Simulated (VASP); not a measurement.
HfTe2, 3 atoms in the cell. It takes space group R-3m (No. 166, trigonal). Conventional cell: a = 3.962 Å, b = 3.962 Å, c = 20.937 Å, α = 90.00°, β = 90.00°, γ = 120.00°. Around Hf (site symmetry -3m) lie 6 Te at 2.88 Å. Around Te (site symmetry 3m) lie 3 Hf at 2.88 Å. The cell was built by a generator and needn't be a form met in nature.

- Program: VASP 6.6.1
- Task: single point
- Functional: PBE
- Potentials or basis: VASP PAW PBE potentials, release 64 (Hf_pv, Te)
- Cutoff: 520 eV
- k mesh: 6 × 6 × 6
- Occupations: fermi-dirac, width 0.02 eV
- Spin: no spin polarisation
- Dipole correction: no
- Further INCAR settings: ALGO = Normal; EDIFF = 1e-06; NBANDS = 18

Potentials or basis: VASP PAW PBE potentials, release 64 (Hf_pv, Te).

Run with:

```console
$ cat potpaw_PBE.64/Hf_pv/POTCAR potpaw_PBE.64/Te/POTCAR > POTCAR
$ mpirun -np 1 vasp_std > vasp.out
```

Hardware: 1 thread of Intel(R) Xeon(R) 6975P-C (Granite Rapids) (shared host).

Question: Estimate the wall time of this run.

Answer: It took 73 s on 1 thread of Intel(R) Xeon(R) 6975P-C (Granite Rapids), on a shared host, peak memory 0.42 GiB. Counts: scf iterations 13, k points 32.
